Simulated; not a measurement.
Tubes are rolled from the relaxed InP monolayer (P3m1, bond 2.46 Å, gap on the mesh 1.16 eV), with In inside where it is buckled; atoms and period are relaxed, and energies count from the flat sheet.

Computed with DFT PBEsol, scalar-relativistic, plane waves, PAW.

Cutoff 420 eV, Gaussian smearing of 0.05 eV, energies at zero smearing, symmetry of each start kept, no spin polarisation.

Question: Order these by excess energy, lowest first.
A. (4,0)
B. (6,0)

Answer: B (-80.3 meV/atom), A (-61.8 meV/atom).

| start | atoms | k mesh | excess energy (meV/atom) | period (Å) | mean diameter (Å) | gap on the mesh (eV) | highest filled level or Fermi level under vacuum (eV) |
| --- | --- | --- | --- | --- | --- | --- | --- |
| (4,0) | 16 | 1×1×7 | -61.8 | 6.754 | 5.76 | 0.95 | 5.42 |
| (6,0) | 24 | 1×1×7 | -80.3 | 6.979 | 8.24 | 1.44 | 5.41 |

The gap is read on a mesh, which can miss the band edges, so it can be too wide.

Cost: 2 runs of about 15 core-minutes in all, on Intel Xeon Platinum 8488C (Sapphire Rapids) (shared hosts).